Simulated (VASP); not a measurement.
# SiO₂: relaxation of the cell

SiO₂, P6_322 (no. 182), 12 atoms in the cell. R2SCAN; PAW potentials Si_GW, O_GW (PBE set).

What the run is for: choice of potentials; Relaxation passes: 2.

## Input

INCAR.step1:
```
ALGO = Normal ; EDIFF = 1E-7
EDIFFG = -0.005 ; EFERMI = MIDGAP
ENCUT = 690 ; GGA_COMPAT = F
IBRION = 2 ; ISIF = 3
ISMEAR = 0 ; KPAR = 8
LASPH = T ; LCHARG = F
LMIXTAU = T ; LREAL = F
LWAVE = F ; METAGGA = R2SCAN
NELM = 120 ; NELMIN = 4
NSW = 60 ; PREC = Accurate
SIGMA = 0.03
```

INCAR.step3, as INCAR.step1 but for:
```
- EDIFFG = -0.005
- IBRION = 2
- ISIF = 3
- NELMIN = 4
- NSW = 60
+ ISIF = 2
```

KPOINTS:
```
k-points
0
Gamma
  5 5 3
```

POSCAR.step1:
```
SiO2
1.0
    5.0690738885      0.0000000000      0.0000000000
   -2.5345369442      4.3899467611      0.0000000000
    0.0000000000      0.0000000000      8.5584885400
Si O
4 8
Direct
    0.3333333333      0.6666666667      0.4371258000
    0.3333333333      0.6666666667      0.0628742000
    0.6666666667      0.3333333333      0.5628742000
    0.6666666667      0.3333333333      0.9371258000
    0.4212587450      0.0000000000      0.0000000000
    0.3333333333      0.6666666667      0.2500000000
    0.6666666667      0.3333333333      0.7500000000
    0.0000000000      0.5787412550      0.5000000000
    0.5787412550      0.5787412550      0.0000000000
    0.5787412550      0.0000000000      0.5000000000
    0.4212587450      0.4212587450      0.5000000000
    0.0000000000      0.4212587450      0.0000000000
```

Commands (each step's output is kept before the next begins):
```
cat potpaw_PBE.64/Si_GW/POTCAR potpaw_PBE.64/O_GW/POTCAR > POTCAR
cp INCAR.step1 INCAR
cp POSCAR.step1 POSCAR
mpirun -np 8 vasp_std > vasp.out
cp CONTCAR POSCAR
mpirun -np 8 vasp_std > vasp.out
cp CONTCAR POSCAR
cp INCAR.step3 INCAR
mpirun -np 8 vasp_std > vasp.out
```

## Result

- Volume (A^3): 188.521
- Pressure left (GPa): 0.00
- Ionic steps: 17
- SCF steps in all: 267

Ionic steps (each pass sets up its plane waves anew for its first cell):

| Pass | Step | Energy (eV) | Largest force (eV/A) | Volume (A^3/atom) | Pressure (GPa) | SCF steps |
|---|---|---|---|---|---|---|
| 1 | 1 | -119.32430 | 0.0248 | 15.8710 | 0.03 | 33 |
| 1 | 2 | -119.32441 | 0.0277 | 15.8782 | -0.10 | 13 |
| 1 | 3 | -119.32441 | 0.0298 | 15.8786 | -0.10 | 7 |
| 1 | 4 | -119.32449 | 0.0243 | 15.8772 | -0.12 | 9 |
| 1 | 5 | -119.32469 | 0.0123 | 15.8729 | -0.15 | 11 |
| 1 | 6 | -119.32496 | 0.0254 | 15.8643 | -0.23 | 13 |
| 1 | 7 | -119.32501 | 0.0921 | 15.8472 | -0.37 | 13 |
| 1 | 8 | -119.32507 | 0.0651 | 15.8541 | -0.31 | 11 |
| 1 | 9 | -119.32512 | 0.0641 | 15.8518 | -0.31 | 9 |
| 1 | 10 | -119.32528 | 0.0612 | 15.8449 | -0.29 | 11 |
| 1 | 11 | -119.32557 | 0.0552 | 15.8312 | -0.26 | 11 |
| 1 | 12 | -119.32606 | 0.0435 | 15.8038 | -0.20 | 11 |
| 1 | 13 | -119.32666 | 0.0208 | 15.7491 | -0.08 | 15 |
| 1 | 14 | -119.32634 | 0.0223 | 15.6399 | 0.15 | 16 |
| 1 | 15 | -119.32678 | 0.0059 | 15.7129 | 0.00 | 13 |
| 1 | 16 | -119.32678 | 0.0048 | 15.7101 | 0.01 | 9 |
| 2 | 17 | -119.32418 | 0.0047 | 15.7101 | 0.00 | 31 |

The volume after each pass is 15.7101, 15.7101 A^3/atom.

VASP 6.6.1 took 1796 s on 8 cores (Intel Xeon 6975P-C (Granite Rapids)), a shared host.
